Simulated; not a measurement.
Theory: DFT PBE, scalar-relativistic, plane waves, PAW. Cutoff 420 eV, Γ-centred 12×12×12 mesh (2-atom cell), Gaussian smearing of 0.10 eV, no spin polarisation.

The zero of energy is the elements' standard structures at the same level; no fitted shifts are applied. The references include crystalline Hg.

Question: Give a relaxed trial structure of a hexagonal metal made of Hg and Rb, with a formation energy near −0.13 eV/atom and about 52 Å³ per atom, in a cell of 2 atoms.

Answer: RbHg, space group P-6m2 (No. 187). Around Rb lie 6 Hg at 3.76 Å and 8 Rb at 4.82–4.99 Å; around Hg lie 6 Rb at 3.76 Å.

```xyz
2
Lattice="4.9868 0.0000 0.0000 -2.4934 4.3187 0.0000 0.0000 0.0000 4.8246" Properties=species:S:1:pos:R:3 pbc="T T T"
Rb    2.4934    1.4396    2.4123
Hg    0.0000    2.8791    0.0000
```

- Volume per atom: 51.95 Å³
- Density: 4.57 g/cm³
- Formation energy: −0.13 eV/atom
- Gap on the 12×12×12 mesh of the 2-atom cell: 0 eV (a metal)

It was reached by relaxing an invented guess, and it needn't be the stable form of this composition. The answer needn't be unique; the calculation gave this one.

These runs have no spin–orbit coupling, which can matter for Hg. Symmetry constrained the relaxation, so the result can be a saddle point.

Wall times with 2 atoms in the input, where recorded: PBE single point, 4.2 s; PBE cell relaxation (2 runs), 4.3 to 20 min each. They ran on one thread of Arm Neoverse N1. Each time covers all that its run computed. The hosts were shared with other jobs. The program was a development build.
